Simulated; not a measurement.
Structure search: one Si7Mo candidate

The calculation used an electronic-structure code, DFT PBE, scalar-relativistic, plane waves, PAW. Cutoff 420 eV, Gaussian smearing, Γ-centred meshes. Cell and atoms relax first on a coarse mesh, the cell is then made exact in the group found at 0.06 to 0.08 Å, and last on a converged mesh; the steps can't lower the symmetry of their start. A test start found moments, so the last steps have collinear spin.

The guess for Si7Mo was made by a generator: random cell by space group and Wyckoff sites (P-6m2, No. 187). The dimensions are guesses.

```cif
data_structure
_symmetry_space_group_name_H-M 'P-6m2'
_symmetry_Int_Tables_number 187
_cell_length_a 4.2810
_cell_length_b 4.2810
_cell_length_c 9.4860
_cell_angle_alpha 90.000
_cell_angle_beta 90.000
_cell_angle_gamma 120.000
_cell_volume 150.56
loop_
_atom_site_label
_atom_site_type_symbol
_atom_site_symmetry_multiplicity
_atom_site_Wyckoff_symbol
_atom_site_fract_x
_atom_site_fract_y
_atom_site_fract_z
_atom_site_occupancy
Si1 Si 2 g 0.00000 0.00000 0.25936 1
Si2 Si 2 h 0.33333 0.66667 0.61562 1
Si3 Si 1 c 0.33333 0.66667 0.00000 1
Si4 Si 2 i 0.66667 0.33333 0.14076 1
Mo1 Mo 1 b 0.00000 0.00000 0.50000 1
```

The zero of energy is the elements' standard structures at the same level; no fitted shifts are applied.

Problem. Describe the relaxed structure.

Solution. The symmetry stays P-6m2 (No. 187). The volume per atom shrinks by 14.8 %, from 18.8 to 16.0 Å³. The shortest distance goes from 2.19 Å (Si–Si) to 2.49 Å (Si–Si). The ratio c/a of the conventional cell changes by a factor of 1.35. Conventional cell: a = 3.671 Å, c = 10.990 Å. Si on a site of symmetry 3m has 6 Si at 2.49–2.55 Å and 1 Mo at 2.69 Å; Si on a second site of symmetry 3m has 3 Si at 2.49 Å, 3 Mo at 2.53 Å and 1 Si at 2.76 Å; around Si on a site of symmetry -6m2 lie 6 Si at 2.53 Å; around Si on a third site of symmetry 3m lie 6 Si at 2.53–2.55 Å and 1 Si at 2.77 Å; around Mo lie 6 Si at 2.53 Å and 2 Si at 2.69 Å.

```cif
data_structure
_symmetry_space_group_name_H-M 'P-6m2'
_symmetry_Int_Tables_number 187
_cell_length_a 3.6711
_cell_length_b 3.6711
_cell_length_c 10.9898
_cell_angle_alpha 90.000
_cell_angle_beta 90.000
_cell_angle_gamma 120.000
_cell_volume 128.27
loop_
_atom_site_label
_atom_site_type_symbol
_atom_site_symmetry_multiplicity
_atom_site_Wyckoff_symbol
_atom_site_fract_x
_atom_site_fract_y
_atom_site_fract_z
_atom_site_occupancy
Si1 Si 2 g 0.00000 0.00000 0.25534 1
Si2 Si 2 h 0.33333 0.66667 0.62577 1
Si3 Si 1 c 0.33333 0.66667 0.00000 1
Si4 Si 2 i 0.66667 0.33333 0.12581 1
Mo1 Mo 1 b 0.00000 0.00000 0.50000 1
```

Problem. How does it come out in energy, and is it a metal?

Solution.

* Energy over the elements: +0.20 eV/atom
* Gap on the 12×12×4 mesh of the 8-atom cell: 0 eV (a metal)
* Net moment per atom: 0.00 μB
* Moment by site: all under 0.1 μB

The separate elements lie lower, so it is unstable against them.

The last run used collinear spin and Gaussian smearing of 0.10 eV. A later test with randomly moved atoms ended 3 meV/atom higher on a coarse mesh, in Cm at a loose tolerance, which is no clear verdict on its stability. Another cell of the same search, in P4/mmm, lies 18 meV/atom lower, so this cell isn't the stable form at this level. Site moments count only spheres around the atoms; the net moment includes the space between them.

Wall-clock times with 8 atoms in the input, where recorded: PBE single point, 12 s; PBE cell relaxation (3 runs), 15 s to 6.8 min each. They ran on one thread of Intel Xeon Platinum 8488C (Sapphire Rapids). Launch command: `dft run input.yaml --threads 1 --pin off --max-ram 2560MiB --backend cpu --events-out ev --progress --plain --runs-dir out`. The times give a sense of scale, and aren't a controlled comparison. The hosts were shared, and the program was a development build.
